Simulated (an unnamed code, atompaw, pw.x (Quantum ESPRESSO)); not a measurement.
From atom to crystal: PAW (atompaw) potential for Co

* Element: cobalt (Co)
* Generator: atompaw 4.2.0.5
* Type: PAW
* Functional: PBE
* Relativity: scalar-relativistic
* Frozen core: [Ar]
* Valence charge: 9
* Reference configuration: 3d8 4s1 4p0
* Partial waves: 4s (bound): rc 2.02 bohr; 4s channel at 2.75 Ry: rc 2.76 bohr; 4p (bound, empty): rc 2.76 bohr; 4p channel at 0.85 Ry: rc 2.76 bohr; 3d (bound): rc 1.28 bohr; 3d channel at 0.8 Ry: rc 1.28 bohr
* Local potential: bessel scheme, radius 2.06 bohr
* Core correction: smooth core density matched at 2.30 bohr
* Augmentation charge: sinc compensation charge, radius 2.30 bohr; PAW radius 2.76 bohr; waves and projectors: custom rrkj gramschmidtortho

Atomic tests: cutoffs needed: 70 Ry and 110 Ry (the cutoffs (Ry, on a coarse ladder) from which the occupation-weighted sum of valence levels, in a spherical-Bessel basis at the reference potential, stays within 10 and 1 mRy of its value at 400 Ry); ghost test: no extra level below or beside the all-electron valence levels (s, p, d, f tested) (spherical-Bessel basis up to 400 Ry, 20 bohr box); lowest eigenvalue of the overlap operator: 0.69 (p channel).

Crystal test: fcc Co in pw.x 7.5, no spin, 16³ k-points, Fermi–Dirac smearing 0.01 Ry, cutoffs 135/900 Ry. The lattice is a test structure that the element need not adopt, and mesh and smearing are coarse. Spin polarisation and strong correlation are left out, which matters for this element.

pw.x input:

```
&control
  calculation='scf', prefix='x', pseudo_dir='./', outdir='./tmp', tstress=.true., disk_io='none'
/
&system
  ibrav=0, nat=1, ntyp=1, ecutwfc=135, ecutrho=900, nbnd=12,
  occupations='smearing', smearing='fd', degauss=0.01
/
&electrons
  conv_thr=1e-09, mixing_beta=0.4, electron_maxstep=70
/
ATOMIC_SPECIES
Co 1.0 Co.UPF
CELL_PARAMETERS angstrom
  0.00000000 1.73147813 1.73147813
  1.73147813 0.00000000 1.73147813
  1.73147813 1.73147813 0.00000000
ATOMIC_POSITIONS crystal
Co 0.0000 0.0000 0.0000
K_POINTS automatic
16 16 16 0 0 0
```

```bash
pw.x < Co.scf.in > Co.scf.out
```

Q: How does the run end?

A: It converges; the pressure is 0.75 GPa against -0.50 GPa from all-electron LAPW. The largest radius (2.76 bohr) exceeds half the bond length (2.31 bohr), so the spheres overlap, which is one possible source of error among others. The log shows:

```
     scf convergence threshold =      1.0E-09
     Exchange-correlation= SLA PW PBX PBC
     number of k points=   145  Fermi-Dirac smearing, width (Ry)=  0.0100
     iteration #  1     ecut=   135.00 Ry     beta= 0.40
     total energy              =    -162.12303519 Ry
     estimated scf accuracy    <       0.28692525 Ry
     iteration #  2     ecut=   135.00 Ry     beta= 0.40
     total energy              =    -162.20960409 Ry
     estimated scf accuracy    <       0.03561652 Ry
     iteration #  3     ecut=   135.00 Ry     beta= 0.40
     total energy              =    -162.23120802 Ry
     estimated scf accuracy    <       0.00755461 Ry
     iteration #  4     ecut=   135.00 Ry     beta= 0.40
     total energy              =    -162.23211751 Ry
     estimated scf accuracy    <       0.00001835 Ry
     iteration #  5     ecut=   135.00 Ry     beta= 0.40
     total energy              =    -162.23212999 Ry
     estimated scf accuracy    <       0.00010553 Ry
     iteration #  6     ecut=   135.00 Ry     beta= 0.40
     total energy              =    -162.23218098 Ry
     estimated scf accuracy    <       0.00000036 Ry
     iteration #  7     ecut=   135.00 Ry     beta= 0.40
     total energy              =    -162.23218116 Ry
     estimated scf accuracy    <       0.00000013 Ry
     iteration #  8     ecut=   135.00 Ry     beta= 0.40
     the Fermi energy is    16.6256 ev
!    total energy              =    -162.23218119 Ry
     estimated scf accuracy    <          7.6E-10 Ry
     smearing contrib. (-TS)   =      -0.01025720 Ry
     The total energy is F=E-TS. E is the sum of the following terms:
     one-electron contribution =      -0.76267372 Ry
     hartree contribution      =       6.46232266 Ry
     xc contribution           =      -9.86905103 Ry
     ewald contribution        =     -56.74994188 Ry
     one-center paw contrib.   =    -101.30258000 Ry
     convergence has been achieved in   8 iterations
          total   stress  (Ry/bohr**3)                   (kbar)     P=        7.49
     Message from routine punch:
     Nothing written, as per user request (disk_io='none')
```

Cost: one of the runs behind this, made with atompaw, took 12 s (wall time) on one thread of Intel Xeon 6975P-C. The command was `atompaw < Co.input > Co.log`. The machine was shared, so the time is rough.
